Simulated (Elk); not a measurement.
Turning relativity up and down in Ba (fcc type)

```
Ba
1.0
     0.00000    3.16552    3.16552
     3.16552    0.00000    3.16552
     3.16552    3.16552    0.00000
Ba
1
Direct
  0.00000 0.00000 0.00000
```

The cell is a prototype at a set volume, not relaxed; it needn't be the stable phase.

Computed with Elk 11.2.3 (with local patches); functional PBE, with spin–orbit coupling. Settings: a Γ-centred 11×11×11 k mesh, Fermi–Dirac smearing of 0.082 eV, R·Kmax = 7.5, lmax = 8, sphere radii Ba 2.60 bohr, no spin polarisation. Methods: all-electron APW+lo with Dirac cores.

Elk adds spin–orbit coupling in a second variation, which leaves splittings of heavy p states low (gaps of thallium halides came out 0.2 eV above those of Dirac's equation). Elk's basis wasn't converged run by run.

The speed of light is multiplied by the factor in the first column at a fixed cell: 100 is the non-relativistic limit, and factors under 1 make relativity stronger than in nature. Core levels are depths below the Fermi level (valence top where gapped); d and s states are counted within 12 eV under the Fermi level. The bcc partner has the same volume and radius and a 11×11×11 mesh; energies are extrapolated to zero smearing.

```json
{"c/c0": "1", "N(EF), interpolated DOS (states/eV/atom)": "?", "Ba 4s (eV)": "238.9", "Ba 4p splitting (eV)": "15.38", "filled s in the sphere (e)": "0.07", "E(fcc) − E(bcc) (meV/atom)": "?", "sphere electrons − Z, Ba": "-2.762"}
{"c/c0": "5", "N(EF), interpolated DOS (states/eV/atom)": "2.00", "Ba 4s (eV)": "220.6", "Ba 4p splitting (eV)": "0.55", "filled s in the sphere (e)": "0.06", "E(fcc) − E(bcc) (meV/atom)": "19.3", "sphere electrons − Z, Ba": "-2.796"}
{"c/c0": "100", "N(EF), interpolated DOS (states/eV/atom)": "2.02", "Ba 4s (eV)": "219.9", "Ba 4p splitting (eV)": "0.00", "filled s in the sphere (e)": "0.06", "E(fcc) − E(bcc) (meV/atom)": "19.2", "sphere electrons − Z, Ba": "-2.798"}
```

**Question.** What belongs in the row "1", column "E(fcc) − E(bcc) (meV/atom)"?

**Answer.** 18.0.

**Question.** Give the missing entry: row "1", column "N(EF), interpolated DOS (states/eV/atom)".

**Answer.** 1.47.

**Question.** One more run gave N(EF), interpolated DOS (states/eV/atom) = 1.69, Ba 4s (eV) = 230.6, Ba 4p splitting (eV) = 8.67, filled s in the sphere (e) = 0.07, E(fcc) − E(bcc) (meV/atom) = 18.8, sphere electrons − Z, Ba = -2.776. By which factor was the speed of light scaled?

**Answer.** 1.3. The s level of the table deepens steadily as c falls, which places it among the rows.

**Question.** How does the Ba 4p splitting scale with c?

**Answer.** From c/c0 = 1 to 5 it falls from 15.38 to 0.55 eV, a power of c^-2.07. First-order theory gives c^−2, which holds well here.

Run times: 8 timed runs behind this took 44 to 50 s of wall time each (median 46 s), on one thread of Arm Neoverse V2. Launch command: `OMP_NUM_THREADS=1 elk`. The hosts were shared with other jobs.
